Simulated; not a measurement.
**ZrNb₂N₃ polymorphs, one row open**

All numbers below come from DFT PBE, scalar-relativistic, plane waves, PAW. All cells share a 420 eV cutoff and Γ-centred k meshes spaced about 0.3 Å⁻¹ or finer (0.25 for metals, 2π included). No spin polarisation.

All energies are static (0 K, no zero-point motion). Rows are sorted by volume; energies count from the lowest form computed. Coordination counts N atoms around Nb and Zr (those within 1.25 times the shortest such distance or 1.15 times the sum of covalent radii, 1.27 where that leaves under three). The table shows 5 of 6 forms computed.

```tsv
row	form	source	atoms	coordination	V (Å³/atom)	gap on mesh (eV)	ΔE (meV/atom)
1	R-3m	invented	6	Zr 6, Nb 6	11.2	0	0
2	P-3m1	invented	6	Zr 6, Nb 6	11.2	0	47
3	Immm	invented	6	Zr 6, Nb 6	11.3	0	39
4	I4/mmm	invented	6	Zr 6, Nb 6	11.3	0	?
5	P-6m2	invented	6	Zr 6, Nb 6	11.4	0	70
```

The cell of row 4:

```yaml
crystal:
  lattice:
    - [-1.58268, 1.58268, 6.75722]
    - [1.58268, -1.58268, 6.75722]
    - [1.58268, 1.58268, -6.75722]
  atoms:
    - { symbol: Zr, position: [0.00000, 0.00000, 0.00000] }
    - { symbol: Nb, position: [0.32554, 0.32554, 0.00000] }
    - { symbol: Nb, position: [0.67446, 0.67446, 0.00000] }
    - { symbol: N, position: [0.83546, 0.83546, 0.00000] }
    - { symbol: N, position: [0.16454, 0.16454, 0.00000] }
    - { symbol: N, position: [0.50000, 0.50000, 0.00000] }
```

Q: Estimate the missing energy, and say where the row ranks.

A: 47 meV/atom, which puts it level, within the accuracy, with row 2 and below row 5. Counting N atoms around Nb and Zr, row 4 and the lowest form (row 1) both have Zr 6, Nb 6.

An observed structure of this formula, if there is one, may be missing.

For metals, differences of a few meV/atom aren't resolved. Cells relaxed within their symmetry can be saddle points. Some types were kept out of the candidates beforehand, so the set may lack a known form.

Wall time of the runs, where recorded: PBE cell relaxation (12 runs, 6 to 12 atoms), 13 s to 5.3 min each on one thread; PBE phonon run, 19 min on 3 threads. They ran on Arm Neoverse V1. Launch command of the longest: `dft run input.yaml --threads 3 --pin off --max-ram 7680MiB --backend cpu --events-out ev --progress --plain --runs-dir out`. Each time covers all that its run computed. The hosts were shared, so the times are rough. The program was a development build.
